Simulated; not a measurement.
**Trial structures of Ta3AlN4: starts and ends**

The calculation used an electronic-structure code, DFT PBE, scalar-relativistic, plane waves, PAW. All cells share a 420 eV cutoff and Γ-centred k meshes spaced at most about 0.3 Å⁻¹ (about 0.25 or finer for metals, 2π included). No spin polarisation in the final relaxations.

Each guess was relaxed in cell and atoms at zero pressure, within the symmetry of its start. Temperature and zero-point effects are left out. Coordination counts N atoms around Al and Ta (those within 1.25 times the shortest such distance or 1.15 times the sum of covalent radii). For orderings, «n of Z unlike» gives the unlike atoms among the Z nearest shared sites at the start, averaged over those sites.

```
guess                                         made from  start group  V start (Å³/atom)  end group  V end (Å³/atom)  coordination at the end  gap on mesh (eV)  E over the lowest end (meV/atom)
    1  Ta/Al on tungsten carbide sites, 1.0 of 8 unlike        P-6m2               13.4      P-6m2             10.5               Ta 6, Al 6                 0                                 0
    2        Ta/Al on rock salt sites, 6.0 of 12 unlike        Pm-3m               13.4      Pm-3m             10.5               Ta 6, Al 6                 0                               249
    3        Ta/Al on rock salt sites, 5.0 of 12 unlike         Cmmm               13.4       Cmmm             10.3               Ta 6, Al 6                 0                                86
    4   Ta/Al on nickel arsenide sites, 1.0 of 2 unlike        P-3m1               13.4          ?                ?                        ?                 ?                                 ?
```

Guess 4 as it starts:

```
Ta Al N
1.0
     3.37076    0.00000    0.00000
    -1.68538    2.91917    0.00000
     0.00000    0.00000   10.87756
Ta Al N
3 1 4
Cartesian
  0.0000 0.0000 5.4388
  0.0000 0.0000 2.7194
  0.0000 0.0000 8.1582
  0.0000 0.0000 0.0000
  0.0000 1.9461 1.3597
  0.0000 1.9461 6.7985
  1.6854 0.9731 4.0791
  1.6854 0.9731 9.5179
```

**Question.** Fill in the missing row: what does this guess relax into, and where does it rank?

**Answer.** It ends in space group P-3m1 (No. 164), with a = 2.911 Å, c = 11.282 Å, 10.3 Å³/atom and no gap; its coordination is Ta 6, Al 6. It lies 53 meV/atom over the lowest end, above guess 1 and below guess 3. Counting N atoms around Al and Ta, this end and the lowest (guess 1) both have Ta 6, Al 6.

```cif
data_structure
_symmetry_space_group_name_H-M 'P 1'
_symmetry_Int_Tables_number 1
_cell_length_a 2.9108
_cell_length_b 2.9108
_cell_length_c 11.2822
_cell_angle_alpha 90.000
_cell_angle_beta 90.000
_cell_angle_gamma 120.000
_cell_volume 82.78
loop_
_atom_site_label
_atom_site_type_symbol
_atom_site_fract_x
_atom_site_fract_y
_atom_site_fract_z
_atom_site_occupancy
Ta1 Ta 0.00000 0.00000 0.50000 1
Ta2 Ta 0.00000 0.00000 0.23770 1
Ta3 Ta 0.00000 0.00000 0.76230 1
Al1 Al 0.00000 0.00000 0.00000 1
N1 N 0.33333 0.66667 0.10432 1
N2 N 0.33333 0.66667 0.62930 1
N3 N 0.66667 0.33333 0.37070 1
N4 N 0.66667 0.33333 0.89568 1
```

Formation energies are uncorrected and refer to the elements' standard structures at the same level (N₂ as a molecule).

**Question.** Is the lowest end bound against the elements?

**Answer.** Yes: its formation energy is −0.98 eV/atom. Whether it is stable depends on the other phases of the system, which aren't compared here.

These runs have no spin–orbit coupling, which can matter for Ta. The zero gap of P-6m2 may come from the functional, which often closes small gaps, or the cell may be a true semimetal. Cells relaxed within their symmetry can be saddle points. A lower structure may well exist outside this small set. Some candidate types were left out of the draw beforehand, so a known form may be missing.

Run times: 4 of the runs behind this (PBE cell relaxation; inputs of 8 atoms) took 22 s to 2.5 min of wall time each, on one thread of Arm Neoverse V1. Launch command: `dft run input.yaml --threads 1 --pin off --max-ram 2560MiB --backend cpu --events-out ev --progress --plain --runs-dir out`. The hosts were shared, and the program was a development build.
